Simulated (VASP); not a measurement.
# GeH (P-3m1) in VASP: notebook, part 2 of 2

VASP 6.6.1. The steps go on from the part before.

## Step 4: Relaxation of cell and atoms, PBE+TS

INCAR reads:

```
SYSTEM = GeH
  PREC = Accurate
  ENCUT = 600
  EDIFF = 1E-7
  ISMEAR = 0
  SIGMA = 0.05
  LREAL = .FALSE.
  LASPH = .TRUE.
  NELM = 100
  ALGO = Normal
  ISIF = 3
  LWAVE = .FALSE.
  LCHARG = .FALSE.
  GGA = PE
  IVDW = 2
  IBRION = 2
  NSW = 40
  EDIFFG = -0.02
```

KPOINTS reads:

```
Automatic mesh
0
G
  9 9 6
  0 0 0
```

POSCAR reads:

```
GeH
1.0
    3.9700000000      0.0000000000      0.0000000000
   -1.9850000000      3.4381208530      0.0000000000
    0.0000000000      0.0000000000      5.5400000000
Ge H
2 2
Direct
    0.3333333333      0.6666666667      0.5667870036
    0.6666666667      0.3333333333      0.4332129964
    0.3333333333      0.6666666667      0.8483754513
    0.6666666667      0.3333333333      0.1516245487
```

On the command line:

```bash
cat potpaw_PBE.64/Ge_d/POTCAR potpaw_PBE.64/H/POTCAR > POTCAR
mpirun -np 1 vasp_std > vasp.out
```

Wall time 24 min (1 thread of Intel Xeon Platinum 8259CL at 2.50GHz (Skylake/Cascade Lake), shared host); peak memory 0.3 GiB.

Results (log left out):

```
Free energy                            : -15.9088 eV
Relaxed volume                         : 17.67 Å³/atom
Relaxed cell                           : a = 4.062 Å, b = 4.062 Å, c = 4.948 Å, α = 90.00°, β = 90.00°, γ = 120.00°
Space group after relaxing (to 0.05 Å) : P-3m1 (No. 164)
Energy gained by relaxing              : 19.4 meV/atom
Ionic steps                            : 31
Pressure after relaxing                : 0.0 GPa
Largest force after relaxing           : 0.012 eV/Å
Band gap on the k mesh                 : 0.77 eV, direct
Hirshfeld charges                      : Ge +0.06; H -0.06 e
Dispersion energy per atom             : -0.130 eV
```

Forces in eV/Å, atoms in the order of the input:
```
Ge   0.000  0.000  0.009
Ge   0.000  0.000 -0.009
H    0.000  0.000  0.012
H    0.000  0.000 -0.012
```

The path:
| step | energy change (eV) | largest force (eV/Å) | pressure (GPa) | volume (Å³) |
| --- | --- | --- | --- | --- |
| 1 | 0.0000 | 0.4488 | 1.41 | 75.62 |
| 2 | -0.0157 | 0.6265 | 0.68 | 77.44 |
| 3 | -0.0239 | 0.2522 | 0.90 | 76.76 |
| 4 | -0.0328 | 0.0152 | -0.34 | 78.23 |
| 5 | -0.0328 | 0.0142 | -0.34 | 78.23 |
| 6 | -0.0352 | 0.0726 | -0.30 | 78.15 |
| 7 | -0.0364 | 0.1957 | -0.34 | 77.99 |
| 8 | -0.0376 | 0.1763 | -0.35 | 77.86 |
| 9 | -0.0397 | 0.1210 | -0.36 | 77.46 |
| 10 | -0.0399 | 0.1406 | -0.41 | 77.34 |
| 11 | -0.0416 | 0.1409 | -0.32 | 77.06 |
| 12 | -0.0462 | 0.1418 | -0.09 | 76.24 |
| 13 | -0.0523 | 0.1450 | 0.41 | 74.62 |
| 14 | -0.0511 | 0.1536 | 1.58 | 71.44 |
| 15 | -0.0539 | 0.1465 | 0.83 | 73.43 |
| 16 | -0.0561 | 0.1100 | 0.77 | 73.30 |
| 17 | -0.0614 | 0.1079 | 0.61 | 72.91 |
| 18 | -0.0663 | 0.2276 | 0.31 | 72.13 |
| 19 | -0.0697 | 0.0963 | -0.07 | 72.11 |
| 20 | -0.0701 | 0.0662 | -0.15 | 72.11 |
| 21 | -0.0705 | 0.1105 | -0.31 | 72.10 |
| 22 | -0.0739 | 0.0821 | -0.35 | 71.84 |
| 23 | -0.0751 | 0.0665 | -0.42 | 71.69 |
| 24 | -0.0764 | 0.0336 | -0.43 | 71.41 |
| 25 | -0.0765 | 0.0285 | -0.48 | 71.37 |
| 26 | -0.0774 | 0.0273 | -0.11 | 70.85 |
| 27 | -0.0774 | 0.0402 | 0.02 | 70.71 |
| 28 | -0.0774 | 0.0375 | 0.00 | 70.74 |
| 29 | -0.0775 | 0.0441 | 0.00 | 70.65 |
| 30 | -0.0775 | 0.0252 | 0.01 | 70.67 |
| 31 | -0.0775 | 0.0115 | 0.01 | 70.69 |

Final structure:
```yaml
crystal:
  lattice:
    - [4.06165, 0.00000, 0.00000]
    - [-2.03083, 3.51749, 0.00000]
    - [0.00000, 0.00000, 4.94785]
  atoms:
    - { symbol: Ge, position: [0.33333, 0.66667, 0.57379] }
    - { symbol: Ge, position: [0.66667, 0.33333, 0.42621] }
    - { symbol: H, position: [0.33333, 0.66667, 0.88602] }
    - { symbol: H, position: [0.66667, 0.33333, 0.11398] }
```

Levels at points of the mesh, in eV from the valence-band top:
```tsv
k point	band 12	band 13	band 14	band 15	band 16	band 17	band 18	band 19
(0.00, 0.00, 0.00)	-5.58	-3.20	-0.09	-0.09	1.21	4.07	4.07	5.08
(0.00, 0.00, 0.50)	-6.91	-1.61	0.00	0.00	0.77	4.15	4.15	5.14
```

Caveat: an odd mesh through Γ misses points on the zone boundary, where band edges often lie.

## Step 5: Relaxation of cell and atoms, optB86b-vdW

INCAR reads:

```
PREC = Accurate
ENCUT = 600
EDIFF = 1E-7
ISMEAR = 0
SIGMA = 0.05
LREAL = F
LASPH = T
NELM = 100
ALGO = Normal
ISIF = 3
LWAVE = F
LCHARG = F
GGA = MK
LUSE_VDW = T
AGGAC = 0.0
PARAM1 = 0.1234
PARAM2 = 1.0
IBRION = 2
NSW = 40
EDIFFG = -0.005
```

KPOINTS reads:

```
regular mesh
0
Gamma
  9 9 6
```

POSCAR is that of step 4.

Potentials or basis: VASP PAW PBE potentials, release 64 (Ge_d, H).

On the command line:

```bash
cat potpaw_PBE.64/Ge_d/POTCAR potpaw_PBE.64/H/POTCAR > POTCAR
mpirun -np 1 vasp_std > vasp.out
```

OUTCAR:

```text
PREC = Accurate
   ENCUT = 600
   EDIFF = 1E-7
   ISMEAR = 0
   LREAL = F
   LASPH = T
   NELM = 100
   ISIF = 3
   GGA = MK
   IBRION = 2
   NSW = 40
   EDIFFG = -0.005

 ion  position               nearest neighbor table
   1  0.333  0.667  0.567-   3 1.56   2 2.41   2 2.41   2 2.41
   2  0.667  0.333  0.433-   4 1.56   1 2.41   1 2.41   1 2.41
   3  0.333  0.667  0.848-   1 1.56
   4  0.667  0.333  0.152-   2 1.56

  LATTYP: Found a hexagonal cell.
 ALAT       =     3.9700000000
 C/A-ratio  =     1.3954659950

  Lattice vectors:

 A1 = (   3.9700000000,   0.0000000000,   0.0000000000)
 A2 = (  -1.9850000000,   3.4381208530,   0.0000000000)
 A3 = (   0.0000000000,   0.0000000000,   5.5400000000)

Analysis of symmetry for initial positions (statically):
=====================================================================
[... 387 lines left out ...]
  ext. energy  EPLUGINS =         0.00000000
  ---------------------------------------------------
  free energy    TOTEN  =        -8.63214014 eV

  energy without entropy =       -8.63214014  energy(sigma->0) =       -8.63214014

 E-fermi :   1.6090     XC(G=0):  -8.3744

 val. band max:        1.3525683221   @ k =   0.0000   0.0000   0.5000
 cond. band min:       2.1408548170   @ k =   0.0000   0.0000   0.5000
 fundamental gap:      0.7882864949
 Fermi energy:         1.6090131211

 k-point     1 :       0.0000    0.0000    0.0000
  band No.  band energies     occupation
      1     -22.7399      2.00000
      2     -22.7399      2.00000
      3     -22.6684      2.00000
      4     -22.6684      2.00000
      5     -22.6409      2.00000
      6     -22.5896      2.00000
[... 505 lines left out ...]
      6     -22.5730      2.00000
[... 11 lines left out ...]
     18       6.3800      0.00000
     19       7.1597      0.00000

 [... further k-points ...]

------------------------ aborting loop because EDIFF is reached ----------------------------------------

  FORCE on cell =-STRESS in cart. coord.  units (eV):
  Direction    XX          YY          ZZ          XY          YZ          ZX
  --------------------------------------------------------------------------------------
  -------------------------------------------------------------------------------------
  Total       -0.0023790     -0.0023790     -0.0112849      0.0000000      0.0000000      0.0000000
  in kB       -0.0540126     -0.0540126     -0.2562142      0.0000000      0.0000000      0.0000000
  external PRESSURE =      -0.1214132 kB  Pullay stress =       0.0000000 kB
[... 23 lines left out ...]
  energy  without entropy=       -8.6321401380  energy(sigma->0) =       -8.63214014

Total vdW correction in eV:      5.9388916

 reached required accuracy - stopping structural energy minimisation
```

Wall time 35 min (1 thread of Intel Xeon 6975P-C (Granite Rapids), shared host); peak memory 0.55 GiB.

What came out:

* Free energy: -8.6321 eV
* Relaxed volume: 17.64 Å³/atom
* Relaxed cell: a = 4.044 Å, b = 4.044 Å, c = 4.983 Å, α = 90.00°, β = 90.00°, γ = 120.00°
* Space group after relaxing (to 0.05 Å): P-3m1 (No. 164)
* Energy gained by relaxing: 9.1 meV/atom
* Ionic steps: 24
* Pressure after relaxing: 0.0 GPa
* Band gap on the k mesh: 0.79 eV, direct

Forces in eV/Å, atoms in the order of the input:
```
Ge   0.000  0.000 -0.003
Ge   0.000  0.000  0.003
H    0.000  0.000 -0.002
H    0.000  0.000  0.002
```

Step by step:
```csv
step,energy change (eV),largest force (eV/Å),pressure (GPa),volume (Å³)
1,0.0000,0.2954,1.07,75.62
2,-0.0099,0.4017,0.49,77.00
3,-0.0125,0.1781,0.64,76.56
4,-0.0167,0.0246,-0.24,77.70
5,-0.0167,0.0300,-0.23,77.66
6,-0.0179,0.0345,-0.21,77.59
7,-0.0186,0.1040,-0.13,77.45
8,-0.0192,0.0618,-0.19,77.27
9,-0.0192,0.1121,-0.19,77.17
10,-0.0201,0.1083,-0.13,76.87
11,-0.0223,0.0961,0.13,75.98
12,-0.0245,0.1489,0.65,74.22
13,-0.0253,0.1367,0.60,74.12
14,-0.0274,0.1007,0.50,73.79
15,-0.0307,0.1014,0.30,73.15
16,-0.0338,0.1309,-0.01,71.85
17,-0.0355,0.0269,-0.05,71.35
18,-0.0356,0.0811,-0.02,71.18
19,-0.0356,0.0651,-0.03,71.23
20,-0.0358,0.0588,-0.01,71.11
21,-0.0363,0.0419,0.01,70.73
22,-0.0363,0.0350,0.00,70.57
23,-0.0363,0.0409,-0.04,70.56
24,-0.0364,0.0026,-0.01,70.57
```

Final structure:
```xyz
4
Lattice="4.0438 0.0000 0.0000 -2.0219 3.5020 0.0000 0.0000 0.0000 4.9831" Properties=species:S:1:pos:R:3 pbc="T T T"
Ge    0.0000    2.3347    2.8565
Ge    2.0219    1.1673    2.1266
H     0.0000    2.3347    4.4070
H     2.0219    1.1673    0.5761
```

Caveat: the PAW data sets were made with another functional, which shifts forces and pressure a little; an odd mesh through Γ misses points on the zone boundary, where band edges often lie.

## Step 6: Summary

| level | gap on the mesh (eV) | pressure (GPa) | relaxed volume (Å³/atom) | largest force (eV/Å) |
| --- | --- | --- | --- | --- |
| PBE+D3(BJ) | 0.79 | 0.0 | 16.88 | 0.02 |
| PBE | 0.84 | 0.0 | 20.30 | 0.01 |
| PBE+TS | 0.77 | 0.0 | 17.67 | 0.01 |
| optB86b-vdW | 0.79 | 0.0 | 17.64 | - |

Alike in all rows: task relaxation of cell and atoms; potentials or basis VASP PAW PBE potentials, release 64 (Ge_d, H); no spin polarisation; cell relaxed; k mesh 9 × 9 × 6; cutoff (eV) 600; smearing gaussian 0.05 eV.

Caveats: an odd mesh through Γ misses points on the zone boundary, where band edges often lie; the PAW data sets were made with another functional, which shifts forces and pressure a little (some runs).

Total energies depend on the potentials used, so only differences within one code and one set of settings carry meaning.
